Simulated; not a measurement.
Level of theory: DFT PBE, scalar-relativistic, plane waves, PAW. Settings: cutoff 420 eV, Γ-centred meshes spaced at most about 0.3 Å⁻¹, and about 0.25 Å⁻¹ or finer for metals (2π included), Gaussian smearing. No spin polarisation.

All energies are static (0 K, no zero-point motion).

Question: Order these relaxed structures of Hf2SiOF2 by energy, lowest first, with the energy over the lowest of them.
1.

```
Hf Si O F
1.0
     3.20750    0.00000    0.00000
     0.00000    3.20750    0.00000
     0.00000    0.00000    7.77397
Hf Si O F
2 1 1 2
Direct
  0.50000 0.50000 0.74735
  0.00000 0.00000 0.18683
  0.50000 0.50000 0.39212
  0.00000 0.00000 0.71266
  0.50000 0.00000 0.98052
  0.00000 0.50000 0.98052
```

2.

```
Hf Si O F
1.0
     3.74555    0.00000    0.00000
    -1.87278    3.24375    0.00000
     0.00000    0.00000    6.43506
Hf Si O F
2 1 1 2
Direct
  0.33333 0.66667 0.22267
  0.66667 0.33333 0.77733
  0.00000 0.00000 0.50000
  0.00000 0.00000 0.00000
  0.33333 0.66667 0.83435
  0.66667 0.33333 0.16565
```

3.

```
Hf Si O F
1.0
     4.33295    0.00000    0.00000
     0.00000    4.33295    0.00000
     0.00000    0.00000    4.53141
Hf Si O F
2 1 1 2
Direct
  0.00000 0.50000 0.50000
  0.50000 0.00000 0.50000
  0.00000 0.00000 0.00000
  0.00000 0.00000 0.50000
  0.50000 0.50000 0.73517
  0.50000 0.50000 0.26483
```

Answer: 1 (0 meV/atom), 2 (196 meV/atom), 3 (647 meV/atom). Forms: cell 1 P4mm; cell 2 P-3m1; cell 3 P4/mmm. All come from invented guesses.

These runs have no spin–orbit coupling, which can matter for Hf. Cells relaxed within their symmetry can be saddle points. Some structure types and database cells were kept out of the candidates from the start, so a known form may be missing.
